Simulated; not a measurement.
**Relaxing cobalt (beta-Sn type)**

Level of theory: DFT, BLYP, plane waves (420 eV) with PAW, scalar-relativistic. (PAW data from PBE, frozen cores regenerated.)

k-point mesh 15×15×10, Fermi-Dirac smearing 0.1 eV, no spin polarisation. Cell and atoms relax.

Starting structure:

```
CELL_PARAMETERS angstrom
-2.19998 2.19998 1.20119
2.19998 -2.19998 1.20119
2.19998 2.19998 -1.20119
ATOMIC_POSITIONS crystal
Co 0.00000 0.00000 0.00000
Co 0.75000 0.25000 0.50000
```

The pressure at the start is 4.0 GPa. By how much does the volume change?

From 11.63 to 11.88 Å³ per atom, 2.2 %. The final cell has a = 4.371 Å, c = 2.487 Å (c/a = 0.569).

How much energy does the relaxation gain?

12.5 meV per atom.

Path of the relaxation (the plane waves are chosen anew near the end, which can shift the energy a little):

```
step  E − E(final) (meV/atom)  V (Å³/atom)  P (GPa)  max force (eV/Å)
   0                    12.54       11.627     4.03             0.000
   1                     5.18       11.768     1.62             0.000
   2                     0.64       11.870     0.05             0.000
   3                     0.55       11.875     0.01             0.000
   4                     0.02       11.875     0.13             0.000
   5                     0.01       11.883     0.02             0.000
   6                     0.00       11.883     0.02             0.000
```

The k-point mesh keeps fewer symmetry operations than the starting structure has, so the cell can leave it.

Spin polarisation is off here; a magnetic state may lie lower.

Run time: the BLYP relaxation behind this (2 atoms in its input) took 29 s of wall time on 2 threads of Intel Xeon 6975P-C (Granite Rapids). The command was `dft run input.yaml --threads 2 --pin off --max-ram 5120MiB --backend cpu --events-out ev --progress --plain --runs-dir out`. The host was shared, so the time is rough. The program was a development build.
